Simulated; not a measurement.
**A Be–Hf split interstitial in perovskite SrHfO3, 41 atoms, charge 0**

How does the host give way around this defect, and what happens to the levels at the gap? The levels of theory are PBEsol, HSE06 and r²SCAN.

Method: density functional theory, PAW datasets, plane waves.

## Step 1: Starting point

41 atoms (8 Sr, 8 Hf, 24 O, 1 Be); a = 8.211 Å, b = 8.211 Å, c = 8.211 Å, α = 90.00°, β = 90.00°, γ = 90.00°. All atoms were shaken off their sites by about 0.02 Å along each axis. Defect site 1: (0.250, 0.250, 0.250).

Steps to follow: (2) PBEsol relaxation at the single k point (¼, ¼, ¼), on 8 threads of Intel Xeon Platinum 8259CL at 2.50GHz; (3) HSE06 single point at the single k point (¼, ¼, ¼), on 8 threads of Intel Xeon Platinum 8259CL at 2.50GHz; (4) r²SCAN single point at the single k point (¼, ¼, ¼), on 8 threads of Intel Xeon Platinum 8259CL at 2.50GHz.

## Step 2: Relaxing the atoms with PBEsol

in.yaml reads:

```yaml
crystal:
  lattice:
    - [8.211132, 0.000000, 0.000000]
    - [0.000000, 8.211132, 0.000000]
    - [0.000000, 0.000000, 8.211132]
  atoms:
    - { symbol: Sr, position: [0.998139, 0.999483, 0.998544] }
    - { symbol: Sr, position: [0.001396, 0.997484, 0.497263] }
    - { symbol: Sr, position: [0.002739, 0.502055, 0.001465] }
    - { symbol: Sr, position: [0.996074, 0.496500, 0.498186] }
    - { symbol: Sr, position: [0.500039, 0.999180, 0.000029] }
    - { symbol: Sr, position: [0.497691, 0.001814, 0.498573] }
    - { symbol: Sr, position: [0.496732, 0.500879, 0.999886] }
    - { symbol: Sr, position: [0.499387, 0.501220, 0.501416] }
    - { symbol: Hf, position: [0.119238, 0.120145, 0.247869] }
    - { symbol: Hf, position: [0.249273, 0.246829, 0.750933] }
    - { symbol: Hf, position: [0.247170, 0.749215, 0.248244] }
    - { symbol: Hf, position: [0.251246, 0.747566, 0.751430] }
    - { symbol: Hf, position: [0.749934, 0.251329, 0.253201] }
    - { symbol: Hf, position: [0.752917, 0.248382, 0.752665] }
    - { symbol: Hf, position: [0.748783, 0.748015, 0.251557] }
    - { symbol: Hf, position: [0.750120, 0.749428, 0.752663] }
    - { symbol: O, position: [0.252577, 0.246990, 0.000692] }
    - { symbol: O, position: [0.251705, 0.248898, 0.503603] }
    - { symbol: O, position: [0.250909, 0.749800, 0.998964] }
    - { symbol: O, position: [0.247559, 0.749386, 0.502006] }
    - { symbol: O, position: [0.752388, 0.250498, 0.998453] }
    - { symbol: O, position: [0.753023, 0.249172, 0.497743] }
    - { symbol: O, position: [0.752601, 0.749268, 0.998607] }
    - { symbol: O, position: [0.751906, 0.746937, 0.499122] }
    - { symbol: O, position: [0.000765, 0.250222, 0.248588] }
    - { symbol: O, position: [0.997030, 0.251888, 0.746161] }
    - { symbol: O, position: [0.995362, 0.751258, 0.246779] }
    - { symbol: O, position: [0.003288, 0.756097, 0.749733] }
    - { symbol: O, position: [0.499739, 0.253080, 0.251866] }
    - { symbol: O, position: [0.498383, 0.252017, 0.746744] }
    - { symbol: O, position: [0.501850, 0.747003, 0.248300] }
    - { symbol: O, position: [0.499335, 0.749067, 0.753280] }
    - { symbol: O, position: [0.249244, 0.002722, 0.248312] }
    - { symbol: O, position: [0.256793, 0.999161, 0.750316] }
    - { symbol: O, position: [0.252120, 0.500002, 0.247722] }
    - { symbol: O, position: [0.249244, 0.498902, 0.745647] }
    - { symbol: O, position: [0.749258, 0.003534, 0.248953] }
    - { symbol: O, position: [0.745253, 0.003735, 0.750228] }
    - { symbol: O, position: [0.749541, 0.505738, 0.252331] }
    - { symbol: O, position: [0.753271, 0.500699, 0.748119] }
    - { symbol: Be, position: [0.379930, 0.380677, 0.248606] }
  symmetry: { detect: false }
kpoints:
  mp_grid: { grid: [1, 1, 1], shift: [0.25, 0.25, 0.25] }
hamiltonian:
  xc: pbesol
scf:
  occupations: { method: fermi_dirac, width: 0.01 }
relax:
  f_tol: 0.03
  max_steps: 80
  escape_saddle: false
  adjacent_minimum: "off"
output:
  forces: true
  eigenvalues: true
  populations: true
```

The run is started by

```
$ dft run in.yaml --threads 8 --pin off --max-ram 13300MiB --runs-dir r --events-out ev --progress --plain
```

The program printed:

```text
Pseudopotentials: kind: paw
Functional definition: PBEsol
  exchange = pbesol_x
  correlation = pbesol_c
Crystal: 41 atoms, lattice volume = 553.617 Å³
Basis set: ecut = 420 eV, 10827 PW (Γ), exchange–correlation on 120×120×120 points (8 copies of the dense FFT grid, shifted against one another)
Bands: 261, of which v1, the nominal top of the filled ones, is band 217 counted from 1 (216 counted from 0)
Symmetry: 1 space group operations
k-points: 1
Non-local potential: Sr, projectors of the file, l = 0: 3, l = 1: 2, l = 2: 2
Non-local potential: Hf, projectors of the file, l = 0: 3, l = 1: 2, l = 2: 2, l = 3: 3
Non-local potential: O, projectors of the file, l = 0: 2, l = 1: 2, l = 2: 1
Non-local potential: Be, projectors of the file, l = 0: 2, l = 1: 2, l = 2: 1
PAW form: soft (Blöchl's): semilocal exchange-correlation on the pseudo side does not see the compensation charge
PAW frozen core: Sr, regenerated for the run's functional, and the local potential with it (the file was generated under x = pbe(κ = 0.804, μ = 0.2195149727645171), c = pbe(β = 0.06672455060314922))
PAW frozen core: Hf, regenerated for the run's functional, and the local potential with it (the file was generated under x = pbe(κ = 0.804, μ = 0.2195149727645171), c = pbe(β = 0.06672455060314922))
PAW frozen core: O, regenerated for the run's functional, and the local potential with it (the file was generated under x = pbe(κ = 0.804, μ = 0.2195149727645171), c = pbe(β = 0.06672455060314922))
PAW frozen core: Be, regenerated for the run's functional, and the local potential with it (the file was generated under x = pbe(κ = 0.804, μ = 0.2195149727645171), c = pbe(β = 0.06672455060314922))
PAW one-centre angular grid: Sr, 110 points (default); XC on 64 Gauss nodes
PAW one-centre angular grid: Hf, 590 points (default); XC on 64 Gauss nodes
PAW one-centre angular grid: O, 110 points (default); XC on 64 Gauss nodes
PAW one-centre angular grid: Be, 110 points (default); XC on 64 Gauss nodes
Initial density: superposition of atomic densities (neutral atoms: chi_scale 0, normalization atom), corrected by the library's trained network
Initial wavefunctions: pseudopotential atomic-orbital guess
Functional: x = pbesol(κ = 0.804, μ = 0.12345679012345678), c = pbesol(β = 0.046)
SCF iter   1: F=—  HF=-166317.121613 eV  |F-HF|=—  |Δ(HF+E_count)|=         —  Δρ=2.34e-2  dr2=2.45e0  ethr=1.77e-3  ⟨swp⟩=7.0  Hψ=1200  notcnv=0  defer=31
preconditioner: auto → Resta (q_TF=auto, 2.620 Å⁻¹)  ε∞=5.4  [insulator: Δε(μ)=0.487 eV  Ē_g=14.163 eV  σ=0.010 eV  W_gap=1.00  n_scr=170 (ndim 8)  ℏωp=29.7 eV  f_vac=0.013  D(μ)=0.00/eV (n_scr^D=0)  ε∞_Penn≈5.4]
SCF iter   2: F=—  HF=-166316.585130 eV  |F-HF|=—  |Δ(HF+E_count)|=   5.36e-1  Δρ=9.45e-3  dr2=3.21e-1  ethr=5.66e-4  ⟨swp⟩=3.0  Hψ=390  notcnv=0  defer=34
SCF iter   3: F=—  HF=-166316.527930 eV  |F-HF|=—  |Δ(HF+E_count)|=   5.72e-2  Δρ=4.51e-3  dr2=9.50e-2  ethr=7.40e-5  ⟨swp⟩=3.0  Hψ=456  notcnv=0  defer=34
SCF iter   4: F=—  HF=-166316.510038 eV  |F-HF|=—  |Δ(HF+E_count)|=   1.79e-2  Δρ=1.43e-3  dr2=1.12e-2  ethr=2.19e-5  ⟨swp⟩=3.0  Hψ=459  notcnv=0  defer=34
SCF iter   5: F=—  HF=-166316.508768 eV  |F-HF|=—  |Δ(HF+E_count)|=   1.27e-3  Δρ=5.86e-4  dr2=1.92e-3  ethr=2.58e-6  ⟨swp⟩=2.0  Hψ=518  notcnv=0  defer=37
SCF iter   6: F=—  HF=-166316.508555 eV  |F-HF|=—  |Δ(HF+E_count)|=   2.13e-4  Δρ=2.21e-4  dr2=3.39e-4  ethr=4.43e-7  ⟨swp⟩=2.0  Hψ=435  notcnv=0  defer=37
SCF iter   7: F=—  HF=-166316.508535 eV  |F-HF|=—  |Δ(HF+E_count)|=   2.00e-5  Δρ=1.01e-4  dr2=6.65e-5  ethr=7.81e-8  ⟨swp⟩=3.0  Hψ=437  notcnv=0  defer=37
SCF iter   8: F=-166316.508514 eV  HF=-166316.508521 eV  |F-HF|=7.43e-6  |Δ(HF+E_count)|=   1.34e-5  Δρ=4.01e-5  dr2=8.81e-6  ethr=5.18e-9  ⟨swp⟩=20.0  Hψ=1648  notcnv=0
SCF 1 converged in 8 iterations: F = -166316.508514 eV  dr2 = 8.81e-6
relax step   1: F+E_penalty+E_count = -166316.50851382 eV  Δ(F+E_penalty+E_count) = +0.000e0 eV  max|allowed force component| = 3.571e1 eV/Å  Δτ_max = 0.0000 Å  (8 SCF iters, dr2 threshold 2.25e-5 eV, accepted)
[... from here on, the SCF cycles and remarks between the steps are left out ...]
relax step   2: F+E_penalty+E_count = -166329.43471564 eV  Δ(F+E_penalty+E_count) = -1.293e1 eV  max|allowed force component| = 1.473e1 eV/Å  Δτ_max = 0.1972 Å  (7 SCF iters, dr2 threshold 1.00e-4 eV, accepted)
relax step   3: F+E_penalty+E_count = -166336.09616072 eV  Δ(F+E_penalty+E_count) = -6.661e0 eV  max|allowed force component| = 5.724e0 eV/Å  Δτ_max = 0.1926 Å  (7 SCF iters, dr2 threshold 1.00e-4 eV, accepted)
relax step   4: F+E_penalty+E_count = -166338.83958919 eV  Δ(F+E_penalty+E_count) = -2.743e0 eV  max|allowed force component| = 4.032e0 eV/Å  Δτ_max = 0.1953 Å  (7 SCF iters, dr2 threshold 1.00e-4 eV, accepted)
relax step   5: F+E_penalty+E_count = -166340.28170753 eV  Δ(F+E_penalty+E_count) = -1.442e0 eV  max|allowed force component| = 1.184e0 eV/Å  Δτ_max = 0.1949 Å  (7 SCF iters, dr2 threshold 1.00e-4 eV, accepted)
relax step   6: F+E_penalty+E_count = -166340.92245767 eV  Δ(F+E_penalty+E_count) = -6.408e-1 eV  max|allowed force component| = 7.427e-1 eV/Å  Δτ_max = 0.1890 Å  (7 SCF iters, dr2 threshold 1.00e-4 eV, accepted)
relax step   7: F+E_penalty+E_count = -166341.31192069 eV  Δ(F+E_penalty+E_count) = -3.895e-1 eV  max|allowed force component| = 5.635e-1 eV/Å  Δτ_max = 0.2000 Å  (7 SCF iters, dr2 threshold 4.75e-5 eV, accepted)
relax step   8: F+E_penalty+E_count = -166341.71919371 eV  Δ(F+E_penalty+E_count) = -4.073e-1 eV  max|allowed force component| = 4.659e-1 eV/Å  Δτ_max = 0.2000 Å  (7 SCF iters, dr2 threshold 1.00e-4 eV, accepted)
relax step   9: F+E_penalty+E_count = -166341.99992543 eV  Δ(F+E_penalty+E_count) = -2.807e-1 eV  max|allowed force component| = 3.927e-1 eV/Å  Δτ_max = 0.1903 Å  (6 SCF iters, dr2 threshold 1.00e-4 eV, accepted)
relax step  10: F+E_penalty+E_count = -166342.41574980 eV  Δ(F+E_penalty+E_count) = -4.158e-1 eV  max|allowed force component| = 2.512e-1 eV/Å  Δτ_max = 0.2000 Å  (7 SCF iters, dr2 threshold 1.00e-4 eV, accepted)
relax step  11: F+E_penalty+E_count = -166342.57199900 eV  Δ(F+E_penalty+E_count) = -1.562e-1 eV  max|allowed force component| = 1.242e-1 eV/Å  Δτ_max = 0.1915 Å  (7 SCF iters, dr2 threshold 2.58e-5 eV, accepted)
relax step  12: F+E_penalty+E_count = -166342.58250510 eV  Δ(F+E_penalty+E_count) = -1.051e-2 eV  max|allowed force component| = 1.412e-1 eV/Å  Δτ_max = 0.0809 Å  (7 SCF iters, dr2 threshold 3.76e-6 eV, accepted)
relax step  13: F+E_penalty+E_count = -166342.55609632 eV  Δ(F+E_penalty+E_count) = +2.641e-2 eV  max|allowed force component| = 2.983e-1 eV/Å  Δτ_max = 0.1968 Å  (8 SCF iters, dr2 threshold 4.87e-6 eV, rejected (line search))
relax step  14: F+E_penalty+E_count = -166342.60718452 eV  Δ(F+E_penalty+E_count) = -2.468e-2 eV  max|allowed force component| = 1.306e-1 eV/Å  Δτ_max = 0.0984 Å  (9 SCF iters, accepted)
relax step  15: F+E_penalty+E_count = -166342.63247375 eV  Δ(F+E_penalty+E_count) = -2.529e-2 eV  max|allowed force component| = 2.297e-1 eV/Å  Δτ_max = 0.0975 Å  (7 SCF iters, dr2 threshold 1.46e-5 eV, accepted)
relax step  16: F+E_penalty+E_count = -166342.67326506 eV  Δ(F+E_penalty+E_count) = -4.079e-2 eV  max|allowed force component| = 3.588e-1 eV/Å  Δτ_max = 0.1458 Å  (7 SCF iters, dr2 threshold 4.51e-5 eV, accepted)
relax step  17: F+E_penalty+E_count = -166342.75458788 eV  Δ(F+E_penalty+E_count) = -8.132e-2 eV  max|allowed force component| = 5.069e-1 eV/Å  Δτ_max = 0.1988 Å  (7 SCF iters, dr2 threshold 1.00e-4 eV, accepted)
relax step  18: F+E_penalty+E_count = -166342.93208199 eV  Δ(F+E_penalty+E_count) = -1.775e-1 eV  max|allowed force component| = 4.290e-1 eV/Å  Δτ_max = 0.2000 Å  (7 SCF iters, dr2 threshold 1.00e-4 eV, accepted)
relax step  19: F+E_penalty+E_count = -166343.02099376 eV  Δ(F+E_penalty+E_count) = -8.891e-2 eV  max|allowed force component| = 6.938e-1 eV/Å  Δτ_max = 0.1754 Å  (7 SCF iters, dr2 threshold 1.00e-4 eV, accepted)
relax step  20: F+E_penalty+E_count = -166343.07693578 eV  Δ(F+E_penalty+E_count) = -5.594e-2 eV  max|allowed force component| = 7.314e-1 eV/Å  Δτ_max = 0.0886 Å  (6 SCF iters, dr2 threshold 1.00e-4 eV, accepted)
relax step  21: F+E_penalty+E_count = -166343.02746181 eV  Δ(F+E_penalty+E_count) = +4.947e-2 eV  max|allowed force component| = 1.588e0 eV/Å  Δτ_max = 0.2000 Å  (7 SCF iters, dr2 threshold 1.00e-4 eV, rejected (line search))
relax step  22: F+E_penalty+E_count = -166343.16652767 eV  Δ(F+E_penalty+E_count) = -8.959e-2 eV  max|allowed force component| = 3.459e-1 eV/Å  Δτ_max = 0.0973 Å  (9 SCF iters, accepted)
relax step  23: F+E_penalty+E_count = -166343.12841283 eV  Δ(F+E_penalty+E_count) = +3.811e-2 eV  max|allowed force component| = 7.301e-1 eV/Å  Δτ_max = 0.1000 Å  (6 SCF iters, dr2 threshold 2.68e-5 eV, rejected (line search))
relax step  24: F+E_penalty+E_count = -166343.19896919 eV  Δ(F+E_penalty+E_count) = -3.244e-2 eV  max|allowed force component| = 1.077e-1 eV/Å  Δτ_max = 0.0487 Å  (9 SCF iters, accepted)
relax step  25: F+E_penalty+E_count = -166343.20146196 eV  Δ(F+E_penalty+E_count) = -2.493e-3 eV  max|allowed force component| = 8.257e-2 eV/Å  Δτ_max = 0.0184 Å  (6 SCF iters, dr2 threshold 1.13e-6 eV, accepted)
relax step  26: F+E_penalty+E_count = -166343.20178591 eV  Δ(F+E_penalty+E_count) = -3.239e-4 eV  max|allowed force component| = 1.072e-1 eV/Å  Δτ_max = 0.0403 Å  (8 SCF iters, accepted)
relax step  27: F+E_penalty+E_count = -166343.20510009 eV  Δ(F+E_penalty+E_count) = -3.314e-3 eV  max|allowed force component| = 4.057e-2 eV/Å  Δτ_max = 0.0182 Å  (5 SCF iters, dr2 threshold 6.75e-6 eV, accepted)
relax step  28: F+E_penalty+E_count = -166343.20576434 eV  Δ(F+E_penalty+E_count) = -6.643e-4 eV  max|allowed force component| = 3.992e-2 eV/Å  Δτ_max = 0.0160 Å  (7 SCF iters, accepted)
relax step  29: F+E_penalty+E_count = -166343.20613663 eV  Δ(F+E_penalty+E_count) = -3.723e-4 eV  max|allowed force component| = 1.951e-2 eV/Å  Δτ_max = 0.0044 Å  (6 SCF iters, accepted)
SCF converged after 6 iterations
Free energy (F): -166343.206137 eV
Harris-Foulkes:  -166343.206137 eV  (|F-HF|=4.24e-8)
Internal energy: -166343.206137 eV  (E = F + TS)
E sigma→0 (E₀):  -166343.206137 eV
Fermi energy:    14.474532 eV
--- Per-component energies (eV) ---
  E_band       = -968.807400
  E_kinetic    = 9571.161373
  E_local      = -64705.795901  (includes V_loc(G=0)·N_el)
  E_nonlocal   = -7105.359204
  E_hartree    = 28404.080069
  E_xc         = -5538.647963
  E_vxc        = -5705.487351  (∫ρ·V_xc dr)
  E_paw        = -79328.724474  (= ΣΔE_a)
  E_vpaw       = 10168.449038  (= ΣTr[D̂ρ^β])
  E_aug_tail   = 0.058920  (compensation charges beyond the density's cutoff)
  E_ewald      = -47651.918909
  E_core_change = 11.939953  (= ΣΔE_core)
  E_smearing   = -0.000000  (= −TS)
  E_closure    = 0.000000  (closes the sum)
  Σ components = -166343.206137   (vs F -166343.206137, Δ=0.00e0)
--- Forces (eV/Å), atoms counted from 1 ---
  atom   1  Sr    -0.00505487    -0.01085952    -0.00130967
  atom   2  Sr     0.00352734    -0.00292784    -0.00208049
  atom   3  Sr    -0.00238122     0.00295686     0.00037405
  atom   4  Sr     0.00362203     0.00176352    -0.00072341
  atom   5  Sr     0.00157162    -0.00228351     0.00379855
  atom   6  Sr    -0.00270528    -0.00387728    -0.00092748
  atom   7  Sr     0.00041077     0.00360186     0.00171456
  atom   8  Sr    -0.00302109    -0.00105651     0.00625328
  atom   9  Hf     0.00794666    -0.00197453     0.00254354
  atom  10  Hf     0.00166862     0.00625513    -0.00673236
  atom  11  Hf     0.00252488    -0.00487426    -0.00297675
  atom  12  Hf     0.00186772    -0.00281411    -0.00015176
  atom  13  Hf    -0.01562762    -0.00306760    -0.00626791
  atom  14  Hf    -0.00353317     0.01563380    -0.00208768
  atom  15  Hf     0.00494331     0.00175448    -0.00405272
  atom  16  Hf    -0.00030420    -0.01950556     0.00134905
  atom  17  O     -0.00368507    -0.00255179     0.00411197
  atom  18  O      0.00676180     0.00785192     0.00705925
  atom  19  O      0.00120492     0.00768976     0.00084663
  atom  20  O      0.00161384    -0.00033279    -0.01081520
  atom  21  O      0.00560635    -0.00223361    -0.00646051
  atom  22  O      0.00476535    -0.00589359    -0.00155647
  atom  23  O      0.00399576    -0.00038842    -0.00093967
  atom  24  O     -0.00308413     0.00544866    -0.00250857
  atom  25  O      0.01094165     0.00053656     0.00473465
  atom  26  O     -0.00737697    -0.00295851     0.00288102
  atom  27  O      0.00856846     0.00622998     0.00089121
  atom  28  O     -0.00423824     0.00422704    -0.00047220
  atom  29  O      0.00189818     0.00846070     0.00708080
  atom  30  O     -0.00781406    -0.00205676     0.00334011
  atom  31  O     -0.00410114    -0.00002792     0.00296555
  atom  32  O     -0.00508396     0.00364237     0.00290124
  atom  33  O     -0.00783265    -0.00135521    -0.00373493
  atom  34  O      0.00010945    -0.00017741     0.00026693
  atom  35  O     -0.00158971    -0.00850232    -0.00044392
  atom  36  O      0.00091373    -0.00416684     0.00243886
  atom  37  O      0.00219111     0.00340100     0.00271878
  atom  38  O      0.00336165     0.00449969    -0.00079973
  atom  39  O     -0.00005469     0.00228943    -0.00054036
  atom  40  O     -0.00005005    -0.00068676     0.00347166
  atom  41  Be    -0.00247006    -0.00165710    -0.00613140
  max |Σ_I F_I| component: 2.85e-5 eV/Å
--- Band table (eV) ---
  k-point 0: bands = [... 205 lower levels ..., "10.1017", "10.1381", "10.1997", "10.2667", "10.3257", "10.3821", "10.4155", "10.4345", "10.5241", "10.5579", "10.7237", "14.0271", "14.9220", "15.2443", "15.3683", "15.4496", "15.5833", "15.6377", "15.8294", "16.1287", "16.2879", "16.3761", "16.4537", "16.5221", ... 32 higher levels ...]
--- Relaxed structure (29 steps of the walk, 26 accepted, 0 SCFs on fresh bases) ---
  F+E_penalty+E_count = -166343.20613663 eV   max|allowed force component| = 1.951e-2 eV/Å
  atoms:
    - { symbol: Sr, position: [0.973404094924919, 0.9835563244350567, 0.9882883331260027] }
    - { symbol: Sr, position: [-0.03463345389521995, 0.9862699692899617, 0.5001349752148591] }
[... 3 atoms left out ...]
    - { symbol: Sr, position: [0.5152825540006502, 0.007568008070743532, 0.5188639841355912] }
[... 2 atoms left out ...]
    - { symbol: Hf, position: [0.2116275291197037, 0.16508811370535903, 0.22776450063237874] }
[... 7 atoms left out ...]
    - { symbol: O, position: [0.27136965289908493, 0.2009945448023226, -0.008532490166917726] }
    - { symbol: O, position: [0.2245798322923425, 0.2867531764560821, 0.4663572447119878] }
[... 6 atoms left out ...]
    - { symbol: O, position: [-0.022528934399002082, 0.2337262817102533, 0.1962783141770118] }
[... 3 atoms left out ...]
    - { symbol: O, position: [0.4880500873950885, 0.32587785030228217, 0.2875946841636005] }
[... 3 atoms left out ...]
    - { symbol: O, position: [0.3766608667292636, -0.009267512494579787, 0.26951944437775477] }
[... 1 atom left out ...]
    - { symbol: O, position: [0.22166967664793183, 0.5118107311227683, 0.2207201907302744] }
[... 5 atoms left out ...]
    - { symbol: Be, position: [0.3196694726559877, 0.3998742669961228, 0.3297436560816656] }
--- Löwdin populations: 41 sites ---
  site symbol       q [e]
     0     Sr      8.2692
     1     Sr      8.2936
     2     Sr      8.2536
     3     Sr      8.2531
     4     Sr      8.2564
     5     Sr      8.2541
     6     Sr      8.2561
     7     Sr      8.2442
     8     Hf     25.4362
     9     Hf     24.8035
    10     Hf     24.9550
    11     Hf     24.8412
    12     Hf     24.8084
    13     Hf     24.8444
    14     Hf     24.8697
    15     Hf     24.8900
    16      O      6.7864
    17      O      6.9697
    18      O      6.8361
    19      O      6.8493
    20      O      6.8309
    21      O      6.8745
    22      O      6.8372
    23      O      6.9058
    24      O      6.7993
    25      O      6.8281
    26      O      6.8689
    27      O      6.8408
    28      O      7.0502
    29      O      6.8372
    30      O      6.8598
    31      O      6.8658
    32      O      6.8103
    33      O      6.8310
    34      O      7.1239
    35      O      6.8565
    36      O      6.8493
    37      O      6.8812
    38      O      6.8480
    39      O      6.8387
    40     Be      0.4703
  spilling = 0.007192 (of n_electrons = 434.000000)
```

It took 2.1 min on 8 threads of Intel Xeon Platinum 8259CL at 2.50GHz, shared host; peak memory 1.3 GiB.

The walk, one in 2:

```csv
accepted step,energy change (eV),largest force component (eV/Å),SCF cycles
1,0.000,35.709,8
3,-19.588,5.724,7
5,-23.773,1.184,7
7,-24.803,0.564,7
9,-25.491,0.393,6
11,-26.063,0.124,7
13,-26.099,0.131,9
15,-26.165,0.359,7
17,-26.424,0.429,7
19,-26.568,0.731,6
21,-26.690,0.108,9
23,-26.693,0.107,8
25,-26.697,0.040,7
26,-26.698,0.020,6
```

Largest shifts, less the median shift:

```csv
atom,shift (Å),dx,dy,dz
O33,1.089,1.070,-0.077,0.187
Hf9,0.888,0.782,0.391,-0.153
Be41,0.846,-0.471,0.179,0.679
O29,0.695,-0.072,0.619,0.306
O21,0.498,-0.391,0.309,-0.003
O18,0.486,-0.199,0.333,-0.293
O25,0.464,-0.168,-0.114,-0.417
Sr8,0.460,0.366,0.228,0.161
```

Neighbours of the placed atom Be41, before and after:

```csv
atom,before (Å),after (Å),own shift (Å)
O35,1.436,1.515,0.348
O29,1.437,1.549,0.673
O18,2.581,1.652,0.490
Hf9,3.026,2.281,0.860
Sr8,2.500,2.610,0.427
O20,3.831,2.918,0.450
Sr7,2.463,2.966,0.317
Sr4,3.878,3.016,0.202
```

At the single k point (¼, ¼, ¼) the filled levels end at 14.027 eV and the empty ones begin at 14.922 eV, a spacing of 0.89 eV.

(Continued in part 2 of 3.)
